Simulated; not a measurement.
Ru₂C: rattling a relaxed structure

The structure comes from a generated guess, relaxed at this level; another structure or a mixture of phases may lie lower.

Method: DFT PBE, scalar-relativistic, plane waves, PAW. Cutoff 420 eV; k points 6×6×10 on the computed 6-atom cell (Γ-centred); Gaussian smearing, width 0.10 eV; no spin polarisation.

The cell below (6 atoms, space group Pnnm (No. 58)) is relaxed within its symmetry.

```
CELL_PARAMETERS angstrom
4.79887 0.00000 0.00000
0.00000 4.94138 0.00000
0.00000 0.00000 2.90955
ATOMIC_POSITIONS crystal
Ru 0.35315 0.24003 0.00000
Ru 0.64685 0.75997 0.00000
Ru 0.14685 0.74003 0.50000
Ru 0.85315 0.25997 0.50000
C 0.00000 0.00000 0.00000
C 0.50000 0.50000 0.50000
```

For the test a repeat of it with 12 atoms (edges 2.91, 4.94, 9.60 Å) was strained at random (σ = 1.5 % a component), the atoms were moved at random (σ = 0.05 Å), and all was relaxed again on a coarse 8×4×2 mesh (in the run’s order of axes) with 0.20 eV smearing, with no symmetry imposed.

Question: What happens?

Answer: It returns, within 1 meV/atom of the unmoved cell on that mesh and with the same symmetry when read at 0.1 Å. No instability shows in this cell; modes of other wave vectors, which need another repeat, aren't tested.

Wall time of the runs, where recorded: PBE single point (12 atoms), 21 s; PBE cell relaxation (2 runs, 6 to 12 atoms), 2.6 to 4.5 min each. They ran on one thread of Intel Xeon Platinum 8259CL (Skylake/Cascade Lake). This isn't a like-for-like benchmark. The hosts were shared with other jobs. The program was a development build.
